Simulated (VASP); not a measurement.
A run of VASP 6.6.1 is set up as follows.

The input INCAR:

```
  ALGO = Normal
  EDIFF = 1E-6
  EDIFFG = -0.02
  ENCUT = 600
  GGA = PE
  IBRION = 2
  ISIF = 3
  ISMEAR = 0
  KPAR = 8
  LASPH = T
  LATTICE_CONSTRAINTS = .FALSE. .FALSE. .TRUE.
  LCHARG = F
  LREAL = F
  LWAVE = F
  NELM = 80
  NSW = 40
  PREC = Accurate
  SIGMA = 0.05
```

File KPOINTS:

```
k-points
0
Gamma
  6 5 2
```

Contents of POSCAR:

```
AlGaSb2
1.0
    4.3565735925      0.0000000000      0.0000000000
    0.0000000000      6.1611254600      0.0000000000
    0.0000000000      0.0000000000     17.4266409996
Al Sb Ga
4 8 4
Direct
    0.0000000000      0.0000000000      0.0000000000
    0.5000000000      0.5000000000      0.1260674995
    0.0000000000      0.0000000000      0.2521349991
    0.5000000000      0.5000000000      0.3782024986
    0.0000000000      0.2500000000      0.1260674995
    0.5000000000      0.7500000000      0.0000000000
    0.0000000000      0.2500000000      0.3782024986
    0.5000000000      0.7500000000      0.2521349991
    0.0000000000      0.2500000000      0.6282024986
    0.5000000000      0.7500000000      0.5042699982
    0.0000000000      0.2500000000      0.8760674995
    0.5000000000      0.7500000000      0.7521349991
    0.0000000000      0.0000000000      0.5042699982
    0.5000000000      0.5000000000      0.6282024986
    0.0000000000      0.0000000000      0.7521349991
    0.5000000000      0.5000000000      0.8760674995
```

Potentials or basis: VASP PAW PBE potentials, release 64 (Al, Sb, Ga_d).

Run with:

```bash
$ cat potpaw_PBE.64/Al/POTCAR potpaw_PBE.64/Sb/POTCAR potpaw_PBE.64/Ga_d/POTCAR > POTCAR
$ mpirun -np 8 vasp_std > vasp.out
```

**Question.** Estimate the band gap on the k mesh.

**Answer.** 0.41 eV, direct.

**Question.** Estimate the relaxed cell.

**Answer.** a = 4.357 Å, b = 6.161 Å, c = 17.707 Å, α = 90.00°, β = 90.00°, γ = 90.00°.

Forces in eV/Å, atoms in the order of the input:
```
Al   0.000 -0.004 -0.001
Al   0.000  0.003 -0.001
Al   0.000 -0.004  0.001
Al   0.000  0.003  0.001
Sb   0.000 -0.006 -0.001
Sb   0.000  0.003  0.000
Sb   0.000 -0.002 -0.002
Sb   0.000  0.001  0.002
Sb   0.000  0.009 -0.001
Sb   0.000  0.002 -0.001
Sb   0.000  0.008  0.002
Sb   0.000  0.000  0.000
Ga   0.000 -0.002  0.001
Ga   0.000 -0.004 -0.003
Ga   0.000  0.001  0.000
Ga   0.000 -0.007  0.002
```

Caveat: spin-orbit coupling is left out, which moves the levels of the heavy elements. PBE gaps usually lie below the measured ones, often by a third to a half.

Cost: the PBE cell relaxation behind this (16 atoms in its input) needed 10 min of wall time on 8 MPI ranks of AMD EPYC 9R45 (Zen 5). The host was shared, so the time is rough.
